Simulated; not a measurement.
The elements of this relaxed trial crystal are hidden behind letters.

```
lattice vectors (Å)
   3.3378    0.0000    0.0000
  -1.6689    2.8906    0.0000
   0.0000    0.0000    6.6232
fractional positions
X 0.0000 0.0000 0.5000
Z 0.0000 0.0000 0.0000
Q 0.3333 0.6667 0.1811
Q 0.6667 0.3333 0.8189
```

These are results of DFT PBE, scalar-relativistic, plane waves, PAW, not measurements. Settings of the last relaxation (4-atom cell): 420 eV, 18×18×8 k points, Gaussian smearing of 0.10 eV, no spin polarisation.

```
Space group                                : P-3m1 (No. 164)
Conventional cell                          : a = 3.338 Å, c = 6.623 Å
Volume per atom                            : 15.98 Å³
Density                                    : 6.77 g/cm³
Formation energy                           : −2.21 eV/atom
Gap on the 18×18×8 mesh of the 4-atom cell : 0 eV (a metal)
```

Energies are uncorrected and count from the elements' standard states at the same level.

Question: X is an s-block element of period 6, Z is a d-block element of period 5 and Q is a p-block element of period 2. Which elements are they?

Answer: X = Ba, Z = Zr, Q = O, so the formula is BaZrO2. Density times volume gives a mean mass of 6.77 × 15.98/1.6605 = 65.2 u per atom, and this set has 65.1 u. Ba has 6 O at 2.86 Å, 2 Zr at 3.31 Å and 6 Ba at 3.34 Å; around Zr lie 6 O at 2.27 Å and 2 Ba at 3.31 Å; O has 3 Zr at 2.27 Å and 3 Ba at 2.86 Å. Other sets within the hints have nearly the same mass, so mass alone doesn't settle it; this one was computed.

Symmetry constrained the relaxation, so the result can be a saddle point. Another cell of BaZrO2 relaxed alike, in P4/mmm, lies 0.44 eV/atom lower, so this cell isn't the stable form at this level.

Wall time of the runs with 4 atoms in the input, where recorded: PBE single point (2 runs), 2.2 to 9.9 s each; PBE cell relaxation (3 runs), 23 s to 2.7 min each. They ran on one thread of Arm Neoverse V1. Launch command: `dft run input.yaml --threads 1 --pin off --max-ram 2560MiB --backend cpu --events-out ev --progress --plain --runs-dir out`. This isn't a like-for-like benchmark. The hosts were shared, so the times are rough. The program was a development build.
